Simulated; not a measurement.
The calculation used DFT PBE, scalar-relativistic, plane waves, PAW. All cells share a 420 eV cutoff and Γ-centred k meshes spaced at most about 0.3 Å⁻¹ (about 0.25 or finer for metals, 2π included). No spin polarisation.

Temperature and zero-point effects are left out.

Question: Order these relaxed structures of ZrMo2C2 by energy, lowest first, with the energy over the lowest of them.
1.

```
CELL_PARAMETERS angstrom
4.16329 0.00000 0.00000
0.00000 4.16329 0.00000
0.00000 0.00000 7.26731
ATOMIC_POSITIONS crystal
Zr 0.00000 0.50000 0.32608
Zr 0.50000 0.00000 0.67392
Mo 0.00000 0.00000 0.00000
Mo 0.50000 0.50000 0.00000
Mo 0.00000 0.50000 0.69553
Mo 0.50000 0.00000 0.30447
C 0.00000 0.00000 0.50000
C 0.50000 0.50000 0.50000
C 0.00000 0.50000 0.98553
C 0.50000 0.00000 0.01447
```

2.

```
CELL_PARAMETERS angstrom
3.62874 0.00000 0.00000
0.00000 3.62874 0.00000
0.00000 0.00000 4.61393
ATOMIC_POSITIONS crystal
Zr 0.00000 0.00000 0.00000
Mo 0.50000 0.00000 0.50000
Mo 0.00000 0.50000 0.50000
C 0.50000 0.50000 0.83687
C 0.50000 0.50000 0.16313
```

3.

```
CELL_PARAMETERS angstrom
4.18825 0.00000 0.00000
-2.09412 3.62713 0.00000
0.00000 0.00000 5.59041
ATOMIC_POSITIONS crystal
Zr 0.00000 0.00000 0.00000
Mo 0.33333 0.66667 0.50000
Mo 0.66667 0.33333 0.50000
C 0.00000 0.00000 0.62086
C 0.00000 0.00000 0.37914
```

Answer: 1 (0 meV/atom), 2 (70 meV/atom), 3 (804 meV/atom). Forms: cell 1 P4/nmm; cell 2 P4/mmm; cell 3 P6/mmm. Counting C atoms around Mo and Zr (those within 1.25 times the shortest such distance or 1.15 times the sum of covalent radii, 1.27 where that leaves under three; a plus sign parts nearer from farther groups; a slash parts the counts of unlike sites): cell 1 has Zr 5, Mo 4/1+4; cell 2 has Zr 8, Mo 4; cell 3 has Zr 2, Mo 6. Cell 2 holds C–C pairs (shortest 1.51 Å); cell 3 holds C–C pairs (shortest 1.35 Å) (bonds between like non-metal atoms; other contacts aren't counted). All come from invented guesses. Even the lowest of the cells shown lies +0.09 eV/atom against the elements.

Cells relaxed within their symmetry can be saddle points. Some candidate types were left out of the draw beforehand, so a known form may be missing.
